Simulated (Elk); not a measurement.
**A metal with nuclear charge 81.98 (Tl–Pb)**

Fractional nuclear charges stand for the mean of neighbouring elements (the virtual-crystal approximation); no such atom exists.

Elk 11.2.3 (with local patches), all-electron APW+lo, PBEsol, scalar-relativistic bands, R·Kmax = 7.5, lmax = 8, energies extrapolated to zero smearing, Fermi–Dirac smearing of 0.054 eV, spheres of 2.60 bohr, meshes bcc 14×14×14, fcc 13×13×13, hcp 13×13×7; all structures at 29.99 Å³/atom, hcp at c/a = 1.62. For eight real non-magnetic metals such differences agreed with a second LAPW code within 2 meV/atom on the same meshes, but the meshes themselves leave up to 10 meV/atom. N(EF) comes from the interpolated density of states. The volume was set, not relaxed.

```
structure  E − E(bcc, no spin) (meV/atom)  N(EF), interpolated DOS (states/eV/atom)
      bcc                             0.0                                         ?
      fcc                           -42.0                                         ?
      hcp                           -21.9                                      0.56
```

(1) Fill in "N(EF), interpolated DOS (states/eV/atom)" for the row "fcc".

(2) Fill in "N(EF), interpolated DOS (states/eV/atom)" for the row "bcc".

Answers

(1) 0.52.

(2) 0.59.

Timing: 3 timed runs behind this took 22 to 52 s of wall time each, on one thread of Arm Neoverse N1. Launch command: `OMP_NUM_THREADS=1 elk`. The hosts were shared with other jobs.
